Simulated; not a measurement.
**Settings compared: NiPtF₆**

Input:

```yaml
crystal:
  lattice:
    - [4.842706, -0.15744, 0.104734]
    - [-2.5577, 4.313935, -0.173236]
    - [-2.369928, 1.361365, 4.215147]
  atoms:
    - { symbol: Ni, position: [0.479486, 0.484617, 0.509317], spin: 1.3 }
    - { symbol: Pt, position: [0.215935, 0.083132, 0.821846] }
    - { symbol: F, position: [0.882279, 0.368596, 0.794426] }
    - { symbol: F, position: [0.629174, 0.770178, 0.764979] }
    - { symbol: F, position: [0.793358, 0.885665, 0.267623] }
    - { symbol: F, position: [0.113233, 0.639784, 0.242404] }
    - { symbol: F, position: [0.367243, 0.215423, 0.27739] }
    - { symbol: F, position: [0.029691, 0.031766, 0.016179], spin: -0.4 }
kpoints:
  mp_grid: { grid: [5, 5, 4], shift: [0.5, 0.5, 0.5] }
magnetization:
  spin_polarized: true
scf:
  occupations: { method: fermi_dirac, width: 0.1095 }
hamiltonian:
  pseudopotentials: { kind: paw }
  xc: r2scan
  hubbard:
    projectors: all-electron-ortho-atomic
    sites: [{ species: Ni, l: d, u_eff: 2.74 }]
basis:
  ecutwfc: 500
output:
  forces: true
  stress: true
  eigenvalues: true
```

Launch command:

```bash
dft run input.yaml --threads 1 --pin off --max-ram 2560MiB --backend cpu --events-out ev --progress --plain --runs-dir out
```

Origin of the cell: a cell with a point defect, so it need not be a known compound.

Output of this run (shortened):

```
SCF iter   1: F=—  HF=-23257.471704 eV  Δρ=2.82e-1  dr2=1.97e2  dr2_τ=7.06e-1  dr2_m=3.28e0  M=-0.007 μB ∫|m|=0.304 μB  defer=2
SCF iter   2: F=—  HF=-23220.022386 eV  Δρ=7.28e-2  dr2=1.24e1  dr2_τ=6.10e-1  dr2_m=3.65e-1  M=0.463 μB ∫|m|=0.831 μB  defer=182  κ⁻¹=1.0e0(r=1)
SCF iter   3: F=—  HF=-23218.785016 eV  Δρ=4.17e-2  dr2=3.20e0  dr2_τ=6.02e-2  dr2_m=8.71e-2  M=0.575 μB ∫|m|=1.091 μB  defer=182  κ⁻¹=3.2e-2(r=2)
SCF iter   4: F=—  HF=-23218.730660 eV  Δρ=2.68e-2  dr2=1.84e0  dr2_τ=1.78e-2  dr2_m=8.26e-2  M=0.595 μB ∫|m|=1.243 μB  defer=181  κ⁻¹=1.7e-3(r=3)
SCF iter   5: F=—  HF=-23219.478674 eV  Δρ=5.46e-2  dr2=7.49e0  dr2_τ=3.97e-2  dr2_m=4.84e-2  M=0.429 μB ∫|m|=1.180 μB  defer=181
[… 17 lines left out …]
SCF iter  23: F=—  HF=-23219.733791 eV  Δρ=2.40e-5  dr2=4.87e-7  dr2_τ=8.64e-9  dr2_m=4.30e-8  M=0.082 μB ∫|m|=2.744 μB  defer=180  κ⁻¹=9.4e-5(r=8)
SCF iter  24: F=—  HF=-23219.733796 eV  Δρ=1.66e-5  dr2=2.78e-7  dr2_τ=5.11e-9  dr2_m=1.58e-8  M=0.082 μB ∫|m|=2.744 μB  defer=180  κ⁻¹=2.0e-3(r=8)
SCF iter  25: F=—  HF=-23219.733798 eV  Δρ=1.28e-5  dr2=1.73e-7  dr2_τ=2.55e-9  dr2_m=5.12e-9  M=0.083 μB ∫|m|=2.744 μB  defer=180  κ⁻¹=9.4e-4(r=8)
SCF iter  26: F=—  HF=-23219.733798 eV  Δρ=9.18e-6  dr2=8.44e-8  dr2_τ=1.17e-9  dr2_m=4.74e-9  M=0.083 μB ∫|m|=2.744 μB  κ⁻¹=1.9e-3(r=8)
SCF iter  27: F=-23219.733799 eV  HF=-23219.733799 eV  Δρ=5.95e-6  dr2=3.12e-8  dr2_τ=4.96e-10  dr2_m=2.25e-9  M=0.083 μB ∫|m|=2.744 μB
SCF 1 converged in 27 iterations: F = -23219.733799 eV  dr2 = 3.12e-8
this state was not tested for a lower state beside it, because the mixer in use, unlike msr1, does not test its closes by its own steps (another_mixer; see scf.mixing.algorithm and scf.lower_state_search)
SCF converged after 27 iterations
Magnetization: 0.0826 μB (39.0413 up, 38.9587 down)
Absolute magnetization: 2.7518 μB (∫|ρ↑−ρ↓|, with the PAW one-centre terms)
Spin contamination: 1.2623 ħ² per cell (⟨S²⟩ above its minimum at these occupations)
Per-site moments (μB) at R_I (Å): [(1.252313, 0.771818), (-0.146926, 0.608289), (-0.108187, 0.771546), (-0.022333, 0.777283), (0.002176, 0.721026), (-0.036578, 0.800854), (-0.211413, 0.679880), (-0.435486, 0.608289)]
Free energy (F): -23219.733799 eV
Harris-Foulkes:  -23219.733799 eV  (|F-HF|=1.50e-7)
Internal energy: -23219.674886 eV  (E = F + TS)
E sigma→0 (E₀):  -23219.704342 eV
Entropy (-TS):   -0.058914 eV (-7.364 meV/atom)
Fermi energy:    6.353397 eV
--- Per-component energies (eV) ---
  E_band       = -1122.459827
  E_kinetic    = 2171.524209
  E_local      = -10729.812035  (includes V_loc(G=0)·N_el)
  E_nonlocal   = 1290.255660
  E_hartree    = 4242.958854
  E_xc         = -798.733853
  E_vxc        = -1140.754988  (∫ρ·V_xc dr)
  E_hubbard    = 0.872820  (on-site DFT+U / exact-exchange correction)
  E_vhub       = -9.481122  (the Hubbard potential's part of the band-sum identity)
  E_paw        = -12341.187676  (= ΣΔE_a)
  E_vpaw       = -1268.683807  (= ΣTr[D̂ρ^β])
  E_aug_tail   = 0.006561  (compensation charges beyond the density's cutoff)
  E_vtau       = 78.573757  (kinetic-family band-sum trace: ∫τ·v_τ [+ j·A + Jᵃ·Aᵃ] dr)
[… 10 lines left out …]
  atom   5  F     -4.741699    -1.153451     3.718523
  atom   6  F      2.419757    -2.219287     1.817467
  atom   7  F      2.077972     5.070445     5.142651
  atom   8  F    -19.670282     0.231760     9.281827
  max |Σ_I F_I| component: 1.74e-4 eV/Å
--- Stress (GPa, compression-positive) ---
       62.888147       2.841105     -35.591871
        2.840575      29.854840       2.368347
      -35.592965       2.367222      49.551419
  P = ⅓ Tr σ = 47.4315 GPa (474.315 kbar)
Occupation matrices written to <dir>
```

The same input was run again with these changes:

1. `scf.occupations.method` fermi_dirac → cold; `scf.occupations.width` 0.1095 → 0.01
2. `magnetization` { spin_polarized: true } → { spin_polarized: true } (starts: ferro); typed moments: Ni1 1.3, Pt2 3, F3 2, F4 1, F5 2, F6 2, F7 2, F8 0.4
3. `basis.xc_grid` default → 1
4. `scf.convergence.dr2_threshold` default → 1.0e-05; `hamiltonian.xc` r2scan → lda

| run | end | SCF iterations | P (GPa) | max force component (eV/Å) | moment (μB) | ΔE(σ→0) (meV/atom) |
| --- | --- | --- | --- | --- | --- | --- |
| base | converged | 27 | 47.43 | 20.746 | 0.08 | 0 |
| 1 | converged | 32 | 47.40 | 20.699 | 0.00 | -1.65 |
| 2 | converged | 28 | 47.23 | 20.594 | 2.00 | 11.61 |
| 3 | converged | 27 | 47.44 | 20.742 | 0.08 | -0.19 |
| 4 | converged | 22 | 38.04 | 20.439 | 0.69 | – |

Energies are compared only where functional, datasets, charge and starting cell are the same.

Not properties of the system: run 4 (too coarse or loose: `scf.convergence.dr2_threshold` = 1.0e-05).

Caveats of the base run: no spin-orbit coupling, though heavy elements are present; one start, so the magnetic state may not be the lowest; the given cell is far from equilibrium, with atoms too close or a volume far off; the k mesh is coarse if the cell is a metal.

Run 2: typed moments were cut to what the open shells hold.
Run 4: the SCF threshold is loose for forces.

The base run took 4.8 min on 1 thread of Arm Neoverse V1 (shared host), peak memory 0.95 GiB, from the program's own first density.
